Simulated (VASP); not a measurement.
**From VASP inputs to the unnamed code: InP (distorted rocksalt)**

INCAR

```
SIGMA = 0.02
ISIF = 2
LCHARG = .FALSE.
NBANDS = 16
NELM = 120
NSW = 0
LREAL = .FALSE.
GGA = PS
EDIFF = 1E-7
ENCUT = 520
PREC = Accurate
ISMEAR = -1
IBRION = -1
LWAVE = .FALSE.
LASPH = .TRUE.
```

KPOINTS

```
KPOINTS created by Atomic Simulation Environment
0
Gamma
8 8 8
0 0 0
```

POSCAR

```
In P
 1.0000000000000000
     0.0512000000000000    2.6480999999999999    2.6732999999999998
     2.7094000000000000   -0.0001000000000000    2.7246000000000001
     2.7685000000000000    2.7585000000000002   -0.0591000000000000
 In  P
   1   1
Cartesian
  0.0882921000000000  2.6023539400000004  2.6218297199999996
  2.7685359700000003  2.6867755899999999  2.6866416600000003
```

VASP ran with the recommended PBE PAW datasets (18 valence electrons in the cell).

Problem. Translate these files to an unnamed-code input.

Solution. 

```yaml
crystal:
  lattice:
    - [0.0512, 2.6481, 2.6733]
    - [2.7094, -0.0001, 2.7246]
    - [2.7685, 2.7585, -0.0591]
  atoms:
    - { symbol: In, position: [0.9746, 0.0062, 0.0078] }
    - { symbol: P, position: [0.4993, 0.5069, 0.4947] }
kpoints:
  mp_grid: { grid: [8, 8, 8] }
hamiltonian:
  xc: pbesol
scf:
  occupations: { method: fermi_dirac, width: 0.02 }
  n_extra_bands: 4
output:
  forces: true
  stress: true
  eigenvalues: true
```

Other inputs would serve too.

```tsv
	VASP	unnamed code
gap between bands v and c on the k mesh	-2.95 eV (bands overlap: a metal)	-2.95 eV (bands overlap: a metal)
least direct gap on the k mesh	0.13 eV	0.13 eV
pressure	1.6 GPa	1.6 GPa
largest force	0.21 eV/Å	0.21 eV/Å
```

Each program uses its own PAW datasets. VASP's cell holds 18 valence electrons and the unnamed code's 18. The unnamed code's stress includes a Pulay correction; VASP's doesn't.
